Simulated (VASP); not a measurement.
A run of VASP 6.6.1 is set up as follows.

Contents of INCAR:

```
SYSTEM = Si2Ni
PREC = Accurate ; ENCUT = 520
EDIFF = 1E-7 ; ISMEAR = 1
SIGMA = 0.1 ; LREAL = .False.
LASPH = .True. ; NELM = 150
ALGO = Normal ; ISIF = 2
LWAVE = .False. ; LCHARG = .True.
LDIPOL = .True. ; IDIPOL = 3
DIPOL = 0.5 0.5 0.500 ; GGA = PE
LVHAR = .True. ; LVACPOTAV = .True.
KPAR = 2
```

The input KPOINTS:

```
regular mesh
0
Gamma
  10 10 1
  0 0 0
```

File POSCAR:

```
Si2Ni                                   
1.0
    3.8668983000      0.0000000000      0.0000000000
   -1.9334491000      3.3488322000      0.0000000000
    0.0000000000      0.0000000000     24.3587415900
  Si              Ni            
     2     1
Direct
     0.0000000000000000    0.0000000000000000    0.4766817559279946
     0.3333330000000032    0.6666669999999968    0.5233182440720053
     0.6666669999999968    0.3333330000000032    0.4999979299999993
```

Potentials or basis: VASP PAW PBE potentials, release 64 (Si, Ni).

The run is started by

```console
$ cat potpaw_PBE.64/Si/POTCAR potpaw_PBE.64/Ni/POTCAR > POTCAR
$ mpirun -np 2 vasp_std > vasp.out
```

Q: Predict the work function of the upper face.

A: 4.46 eV.

Q: What does it give for the work function of the lower face?

A: 4.45 eV.

Q: What does it give for the band gap on the k mesh?

A: None (metal or under the smearing width).

Spin polarisation is off, so any magnetic state and its effect on volume and gap are missing.

The VASP run behind this needed 43 s on 2 MPI ranks of AMD EPYC 9R45 (Zen 5). The host was shared with other jobs, which can slow a run.
